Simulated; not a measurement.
Computed with DFT PBE, scalar-relativistic, plane waves, PAW. All cells share a 420 eV cutoff and Γ-centred k meshes spaced at most about 0.3 Å⁻¹ (about 0.25 or finer for metals, 2π included). No spin polarisation in the final relaxations.

All energies are static (0 K, no zero-point motion). All come from trial cells, and lower structures may exist.

**Question.** These unrelaxed guesses for BeCdTeSe are each relaxed within their symmetry. Order them by the energy at which they end, lowest first.
A.

```xyz
4
Lattice="4.5254 0.0000 0.0000 -2.2627 3.9191 0.0000 0.0000 0.0000 5.3551" Properties=species:S:1:pos:R:3 pbc="T T T"
Be    2.2627    1.3064    4.8496
Cd    0.0000    2.6127    0.0067
Te    2.2627    1.3064    2.9860
Se    0.0000    0.0000    2.3624
```

B.

```xyz
8
Lattice="4.2146 0.0000 0.0000 0.0000 4.2146 0.0000 0.0000 0.0000 9.2012" Properties=species:S:1:pos:R:3 pbc="T T T"
Be    2.1073    2.1073    0.0000
Be    0.0000    0.0000    0.0000
Cd    0.0000    0.0000    4.6006
Cd    2.1073    2.1073    4.6006
Te    0.0000    2.1073    6.1453
Te    2.1073    0.0000    3.0559
Se    2.1073    0.0000    7.6137
Se    0.0000    2.1073    1.5875
```

C.

```xyz
4
Lattice="4.5812 0.0000 0.0000 -2.2906 3.9675 0.0000 0.0000 0.0000 5.4721" Properties=species:S:1:pos:R:3 pbc="T T T"
Be    0.0000    0.0000    0.0000
Cd    0.0000    2.6450    2.4318
Te    2.2906    1.3225    3.0064
Se    2.2906    1.3225    4.9418
```

D.

```xyz
4
Lattice="4.1182 0.0000 0.0000 0.0000 4.1182 0.0000 0.0000 0.0000 5.8106" Properties=species:S:1:pos:R:3 pbc="T T T"
Be    2.0591    2.0591    0.0000
Cd    2.0591    2.0591    2.9053
Te    0.0000    0.0000    0.0000
Se    0.0000    0.0000    2.9053
```

**Answer.** B (ends in P4/nmm, 0 meV/atom), A (ends in P3m1, 193 meV/atom), C (ends in P3m1, 243 meV/atom), D (ends in P4/mmm, 0.52 eV/atom).

No dispersion correction is applied, so the spacing and binding between layers, chains or molecules are poorly described (P4/nmm, P3m1 at 27.4 Å³/atom, P3m1 at 23.8 Å³/atom), and this can change margins and order among such cells. These runs have no spin–orbit coupling, which can matter for Te. Cells relaxed within their symmetry can be saddle points. Some candidate types were left out of the draw beforehand, so a known form may be missing.

Timing: 4 of the runs behind this (PBE cell relaxation; inputs of 4 to 8 atoms) took 80 s to 12 min of wall time each, on one thread of Intel Xeon at 2.5 GHz (Skylake/Cascade Lake). Launch command: `dft run input.yaml --threads 1 --pin off --max-ram 2560MiB --backend cpu --events-out ev --progress --plain --runs-dir out`. The hosts were shared, and the program was a development build.
